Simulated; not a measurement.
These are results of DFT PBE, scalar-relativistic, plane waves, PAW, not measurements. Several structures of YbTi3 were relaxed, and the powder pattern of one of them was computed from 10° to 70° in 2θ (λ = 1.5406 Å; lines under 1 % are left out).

Cu Kα1 powder pattern (kinematic, no thermal factors).
| 2θ (°) | relative intensity |
| --- | --- |
| 20.67 | 46 |
| 29.40 | 41 |
| 36.21 | 100 |
| 42.06 | 49 |
| 47.31 | 24 |
| 52.15 | 18 |
| 60.99 | 31 |
| 65.13 | 12 |
| 69.14 | 8 |

Problem. Which structure gives it?
A.

```cif
data_structure
_symmetry_space_group_name_H-M 'P6_3/mmc'
_symmetry_Int_Tables_number 194
_cell_length_a 6.2332
_cell_length_b 6.2332
_cell_length_c 4.8127
_cell_angle_alpha 90.000
_cell_angle_beta 90.000
_cell_angle_gamma 120.000
_cell_volume 161.93
loop_
_atom_site_label
_atom_site_type_symbol
_atom_site_symmetry_multiplicity
_atom_site_Wyckoff_symbol
_atom_site_fract_x
_atom_site_fract_y
_atom_site_fract_z
_atom_site_occupancy
Yb1 Yb 2 d 0.33333 0.66667 0.75000 1
Ti1 Ti 6 h 0.15351 0.30702 0.25000 1
```

B.

```cif
data_structure
_symmetry_space_group_name_H-M 'P4/mmm'
_symmetry_Int_Tables_number 123
_cell_length_a 5.4752
_cell_length_b 5.4752
_cell_length_c 2.7843
_cell_angle_alpha 90.000
_cell_angle_beta 90.000
_cell_angle_gamma 90.000
_cell_volume 83.47
loop_
_atom_site_label
_atom_site_type_symbol
_atom_site_symmetry_multiplicity
_atom_site_Wyckoff_symbol
_atom_site_fract_x
_atom_site_fract_y
_atom_site_fract_z
_atom_site_occupancy
Yb1 Yb 1 b 0.00000 0.00000 0.50000 1
Ti1 Ti 2 e 0.50000 0.00000 0.50000 1
Ti2 Ti 1 d 0.50000 0.50000 0.50000 1
```

C.

```cif
data_structure
_symmetry_space_group_name_H-M 'Fm-3m'
_symmetry_Int_Tables_number 225
_cell_length_a 6.8680
_cell_length_b 6.8680
_cell_length_c 6.8680
_cell_angle_alpha 90.000
_cell_angle_beta 90.000
_cell_angle_gamma 90.000
_cell_volume 323.96
loop_
_atom_site_label
_atom_site_type_symbol
_atom_site_symmetry_multiplicity
_atom_site_Wyckoff_symbol
_atom_site_fract_x
_atom_site_fract_y
_atom_site_fract_z
_atom_site_occupancy
Yb1 Yb 4 a 0.00000 0.00000 0.00000 1
Ti1 Ti 4 b 0.50000 0.00000 0.00000 1
Ti2 Ti 8 c 0.25000 0.25000 0.75000 1
```

D.

```cif
data_structure
_symmetry_space_group_name_H-M 'Pm-3m'
_symmetry_Int_Tables_number 221
_cell_length_a 4.2930
_cell_length_b 4.2930
_cell_length_c 4.2930
_cell_angle_alpha 90.000
_cell_angle_beta 90.000
_cell_angle_gamma 90.000
_cell_volume 79.12
loop_
_atom_site_label
_atom_site_type_symbol
_atom_site_symmetry_multiplicity
_atom_site_Wyckoff_symbol
_atom_site_fract_x
_atom_site_fract_y
_atom_site_fract_z
_atom_site_occupancy
Yb1 Yb 1 a 0.00000 0.00000 0.00000 1
Ti1 Ti 3 c 0.00000 0.50000 0.50000 1
```

Solution. D. Its strongest line, at 2θ = 36.21°, has d = λ/(2 sin θ) = 2.479 Å and is the (1 1 1) reflection of the conventional Pm-3m cell with a = 4.293 Å. The others have their strongest lines at 38.2° (A); 32.7° (B); 37.0° (C).

The cells needn't be stable.
